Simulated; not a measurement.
**SrBr2: the cell at several levels of theory**

One table from this session's results is given with a row withheld; the runs are named, their logs left out.

The runs shown are made with an electronic-structure code. PAW datasets, plane waves, zero pressure. The structure was generated, not taken from experiment, and needn't be the ground state; spin polarisation is off.

## Starting point

The sheet's in-plane cell has a = 4.035 Å, b = 4.035 Å (γ = 120.0°), and its outermost atoms lie 3.94 Å apart along the normal. Around Sr lie 6 Br at 3.05 Å; around Br lie 3 Sr at 3.05 Å.

The structure in full:

```cif
data_structure
_symmetry_space_group_name_H-M 'P 1'
_symmetry_Int_Tables_number 1
_cell_length_a 4.0347
_cell_length_b 4.0347
_cell_length_c 18.0000
_cell_angle_alpha 90.000
_cell_angle_beta 90.000
_cell_angle_gamma 120.000
_cell_volume 253.76
loop_
_atom_site_label
_atom_site_type_symbol
_atom_site_fract_x
_atom_site_fract_y
_atom_site_fract_z
_atom_site_occupancy
Sr1 Sr 0.33333 0.66667 0.50000 1
Br1 Br 0.66667 0.33333 0.60943 1
Br2 Br 0.66667 0.33333 0.39057 1
```
Two periodic directions, a and b.

The first run:

The input, input.yaml:

```yaml
crystal:
  lattice:
    - [4.03470999, 0.0, 0.0]
    - [-2.017354995, 3.4941613482, 0.0]
    - [0.0, 0.0, 18.0]
  atoms:
    - { symbol: Sr, position: [0.3333333333, 0.6666666667, 0.5] }
    - { symbol: Br, position: [0.6666666667, 0.3333333333, 0.60942783] }
    - { symbol: Br, position: [0.6666666667, 0.3333333333, 0.39057217] }
  periodic: [true, true, false]
kpoints:
  mp_grid: { grid: [6, 6, 1] }
hamiltonian:
  xc: pbe
scf:
  occupations: { method: fermi_dirac, width: 0.02 }
relax:
  f_tol: 0.005
  cell: {}
```

Steps of the session up to this table: Relaxation with PBE; r2SCAN: cell and atoms; Relaxing with PBEsol; LDA: cell and atoms; Relaxation with HSE06.

One of the session's tables, all rows but one given; the rest of the session is left out.

| level | a (Å) | area (Å²/atom) |
| --- | --- | --- |
| PBE | 4.377 | 5.531 |
| r2SCAN | ? | ? |
| PBEsol | 4.287 | 5.305 |
| LDA | 4.206 | 5.106 |
| HSE06 | 4.366 | 5.502 |

Q: Estimate the row for r2SCAN from the others.

**Answer.** a (Å): 4.345; area (Å²/atom): 5.450. In the column «a (Å)» it lies between PBEsol (4.287) and HSE06 (4.366).

What this shows: From the start to the first minimum the area moved by +17.7 %. LDA gives the smallest cell and PBE the largest; they differ by 8.3 % in area, a mean of 4.1 % in length.

Limits of these values: Warnings in the runs' records: band table not solved further, slab cell height set, xc potential rough in thin density.

Wall-clock times with 3 atoms in the input: LDA relaxation, 13 s; PBEsol relaxation, 15 s; PBE relaxation, 16 s; r2SCAN relaxation, 18 s; HSE06 relaxation, 1.8 min. They ran on one NVIDIA H100 GPU, with 2 threads of AMD EPYC 7R13 (Zen 3). This isn't a like-for-like benchmark. The hosts were shared, so the times are rough. The program was a development build.
